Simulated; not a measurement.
## Mg started in the widest void in zincblende AlP, 65 atoms, charge 0

All numbers come from an electronic-structure code (PAW, plane waves, no spin–orbit coupling) at the single k point (¼, ¼, ¼) without its symmetry partners. The atoms were relaxed with PBEsol in a fixed cell; other functionals are single points on those atoms unless said otherwise. The valence top and gap of the host come from its small cell on a dense mesh, with the band extrema sought between the mesh points, lined up by the mean potential, PBEsol gap 1.45 eV, r²SCAN gap 1.92 eV.

Cell: a = 10.940 Å, b = 10.940 Å, c = 10.940 Å, α = 90.00°, β = 90.00°, γ = 90.00°.

Nearest atoms after relaxation, from the placed atom (for vacancies from the middle of the vacant sites): Al at 2.61 Å, Al at 2.62 Å, Al at 2.62 Å, Al at 2.62 Å, P at 2.69 Å, P at 2.69 Å, P at 2.69 Å, P at 2.70 Å.

Chemical potentials μ are those of reference phases of the elements at zero temperature by the same functional (the usual solids, diamond for C, grey Sn, and the molecules H2, N2, O2, F2, Cl2, Br2 and S8).

```
functional  E(defect) − E(host) − Σ nμ + q·E_VBM (eV)  monopole (eV)  alignment (eV)  formation energy at E_F = VBM (eV)  moment (μB)              wall time, shared host
    PBEsol                                       2.51           0.00            0.00                                2.51  0 (no spin)  6.2 s on NVIDIA GB300 (relaxation)
    r²SCAN                                       3.30           0.00            0.00                                3.30  0 (no spin)               4.8 s on NVIDIA GB300
```

r²SCAN one-electron levels near the gap (the ten most localised at most), from the host's valence top:

```csv
level (eV),spin,filling,atoms sharing it,element of the atom with most weight
-0.18,both,2.00,49.9,spread
-0.18,both,2.00,49.9,spread
2.12,both,2.00,49.6,spread
```

The charge may sit partly in a band of the host, at the cell's one k point and not at the band edge; then the formation energy is too high and the charge correction doesn't apply as it stands.

The runs had no spin polarisation though PBEsol leaves holes or close levels at the Fermi level; a state of higher spin may be lower.

All elements are taken at their own reference at once; growth conditions shift these energies, within the limits that competing phases set.

One k point and a cell of this size can leave errors of several tenths of an eV in such numbers.
